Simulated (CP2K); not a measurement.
## ZnGeAs$_{2}$: one setting at a time in CP2K

Simulated with CP2K 2026.2. This is a test of settings. The cell was built from a prototype and was relaxed with r2SCAN in plane waves (unnamed code). It may be hypothetical. All runs are without spin polarisation.

Space group P3m1 (No. 156), trigonal; a = 4.006 Å, c = 6.571 Å in the conventional setting, 22.83 Å³ an atom. Around Zn lie 4 As at 2.39–2.56 Å; around Ge lie 4 As at 2.39–2.53 Å; around As lie 3 Ge at 2.53 Å and 1 Zn at 2.56 Å; around As lie 3 Zn at 2.39 Å and 1 Ge at 2.39 Å.

The base run uses PBE in the DZVP-MOLOPT-SR basis.

```
&GLOBAL
 PROJECT run
 RUN_TYPE ENERGY_FORCE
 PRINT_LEVEL LOW
&END GLOBAL
&FORCE_EVAL
 METHOD QS
 STRESS_TENSOR ANALYTICAL
 &DFT
  BASIS_SET_FILE_NAME BASIS_MOLOPT
  POTENTIAL_FILE_NAME GTH_POTENTIALS
  &QS
   EXTRAPOLATION USE_GUESS
  &END QS
  &MGRID
   CUTOFF 500
   REL_CUTOFF 50
  &END MGRID
  &XC
   &XC_FUNCTIONAL PBE
   &END XC_FUNCTIONAL
  &END XC
  &KPOINTS
   SCHEME MONKHORST-PACK 5 5 3
   SYMMETRY F
   FULL_GRID F
  &END KPOINTS
  &SCF
   ADDED_MOS 10
   EPS_SCF 1e-6
   MAX_SCF 80
   &DIAGONALIZATION
   &END DIAGONALIZATION
   &MIXING
    METHOD BROYDEN_MIXING
    ALPHA 0.3
   &END MIXING
   &SMEAR
    METHOD FERMI_DIRAC
    ELECTRONIC_TEMPERATURE [K] 232
   &END SMEAR
   &PRINT
    &ITERATION_INFO
    &END ITERATION_INFO
   &END PRINT
  &END SCF
  &PRINT
   &BAND_STRUCTURE
    FILE_NAME bands.bs
    ADDED_MOS 6
    &KPOINT_SET
     UNITS B_VECTOR
     SPECIAL_POINT 0.00000000 0.00000000 0.00000000
     NPOINTS 0
    &END KPOINT_SET
    &KPOINT_SET
     UNITS B_VECTOR
     SPECIAL_POINT 0.50000000 0.00000000 0.00000000
     NPOINTS 0
    &END KPOINT_SET
    &KPOINT_SET
     UNITS B_VECTOR
     SPECIAL_POINT 0.33333333 0.33333333 0.00000000
     NPOINTS 0
    &END KPOINT_SET
    &KPOINT_SET
     UNITS B_VECTOR
     SPECIAL_POINT 0.00000000 0.00000000 0.50000000
     NPOINTS 0
    &END KPOINT_SET
    &KPOINT_SET
     UNITS B_VECTOR
     SPECIAL_POINT 0.50000000 0.00000000 0.50000000
     NPOINTS 0
    &END KPOINT_SET
    &KPOINT_SET
     UNITS B_VECTOR
     SPECIAL_POINT 0.33333333 0.33333333 0.50000000
     NPOINTS 0
    &END KPOINT_SET
    &KPOINT_SET
     UNITS B_VECTOR
     SPECIAL_POINT 0.00000000 0.33333333 0.25000000
     NPOINTS 0
    &END KPOINT_SET
   &END BAND_STRUCTURE
  &END PRINT
 &END DFT
 &SUBSYS
  &CELL
   A 4.00616578 0.00000000 0.00000000
   B -2.00308289 3.46944134 0.00000000
   C 0.00000000 0.00000000 6.57083227
  &END CELL
  &COORD
   SCALED
   Zn 0.33333333 0.66666667 -0.02368340
   Ge 0.66666667 0.33333333 0.52231053
   As 0.33333333 0.66666667 0.36522898
   As 0.66666667 0.33333333 0.88614389
  &END COORD
  &KIND Zn
   BASIS_SET DZVP-MOLOPT-SR-GTH
   POTENTIAL GTH-PBE
  &END KIND
  &KIND Ge
   BASIS_SET DZVP-MOLOPT-SR-GTH
   POTENTIAL GTH-PBE
  &END KIND
  &KIND As
   BASIS_SET DZVP-MOLOPT-SR-GTH
   POTENTIAL GTH-PBE
  &END KIND
 &END SUBSYS
 &PRINT
  &STRESS_TENSOR
  &END STRESS_TENSOR
  &FORCES
  &END FORCES
 &END PRINT
&END FORCE_EVAL
```

Command: `cp2k.psmp -i run.inp`. It took 11 s on 2 threads of Arm Neoverse V1, on a shared host, peak memory 0.33 GiB.

It converged with no gap (an overlap of 0.38 eV at the points read) and a pressure of 3.57 GPa (positive in compression). Pressures on CP2K's grid carry noise of some tenths of a GPa.

Each further run moved one setting: KPOINTS (Monkhorst-Pack mesh); ELECTRONIC_TEMPERATURE (smearing temperature in K); CUTOFF (density grid cutoff in Ry); XC_FUNCTIONAL (functional, with the PBE potentials kept). Changes are from the base run, which isn't itself converged in every setting; energies of another Hamiltonian, functional, basis or charge aren't compared, and those at a high electronic temperature are mostly its entropy term. CP2K's gap is over the listed points.

```csv
setting,how it ended,gap change (eV),energy change (meV/atom),pressure change (GPa),time (s)
KPOINTS = 4x4x4,converged,-0.10,-11.7,-0.34,12
ELECTRONIC_TEMPERATURE = 50,converged,0.00,0.4,0.00,12
CUTOFF = 200,converged,0.00,-45.6,1.08,11
CUTOFF = 280,converged,0.00,-12.5,0.43,10
XC_FUNCTIONAL = PADE,converged,-0.04,–,-2.38,11
KPOINTS = 1x1x1 (poor on purpose),converged,0.38,4498.1,40.75,17
```

ELECTRONIC_TEMPERATURE = 50 changes nothing that matters here.

Spin-orbit coupling is left out.
